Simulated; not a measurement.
All numbers below come from an electronic-structure code, DFT PBE, scalar-relativistic, plane waves, PAW. Settings: cutoff 420 eV, Γ-centred meshes spaced at most about 0.3 Å⁻¹, and about 0.25 Å⁻¹ or finer for metals (2π included), Gaussian smearing. Spin is collinear.

Temperature and zero-point effects are left out.

Task: Order these relaxed structures of CsGd2 by energy, lowest first, with the energy over the lowest of them.
A.
(parallel moments up to 7.5 μB)
```
CELL_PARAMETERS angstrom
6.51128 0.00000 0.00000
-3.25564 5.63893 0.00000
0.00000 0.00000 3.61461
ATOMIC_POSITIONS crystal
Cs 0.00000 0.00000 0.00000
Gd 0.33333 0.66667 0.50000
Gd 0.66667 0.33333 0.50000
```

B.
(opposed moments near 7.4 μB)
```
CELL_PARAMETERS angstrom
3.69817 2.13514 6.15356
-3.69817 2.13514 6.15356
0.00000 -4.27028 6.15356
ATOMIC_POSITIONS crystal
Cs 0.62486 0.62486 0.62486
Cs 0.37514 0.37514 0.37514
Gd 0.00000 0.00000 0.00000
Gd 0.50000 0.00000 0.00000
Gd 0.00000 0.50000 0.00000
Gd 0.00000 0.00000 0.50000
```

C.
(parallel moments up to 7.1 μB)
```
CELL_PARAMETERS angstrom
0.00000 4.01534 4.01534
4.01534 0.00000 4.01534
4.01534 4.01534 0.00000
ATOMIC_POSITIONS crystal
Cs 0.00000 0.00000 0.00000
Gd 0.25000 0.25000 0.25000
Gd 0.75000 0.75000 0.75000
```

Result: B (0 meV/atom), A (63 meV/atom), C (565 meV/atom). Forms: B R-3m; A P6/mmm; C fluorite type, Fm-3m. Counting all near atoms (those within 1.25 times the shortest distance at each site; a plus sign parts nearer from farther groups): B has Cs 16, Gd 6+6; A has Cs 2+12, Gd 5+6; C has Cs 8, Gd 4+6. All come from invented guesses. Even the lowest of the cells shown lies +0.63 eV/atom against the elements.

The 4f shell of Gd is treated without a Hubbard U, which places its levels poorly. Another magnetic order may lie lower. Cells relaxed within their symmetry can be saddle points. Some candidate types were left out of the draw beforehand, so a known form may be missing.
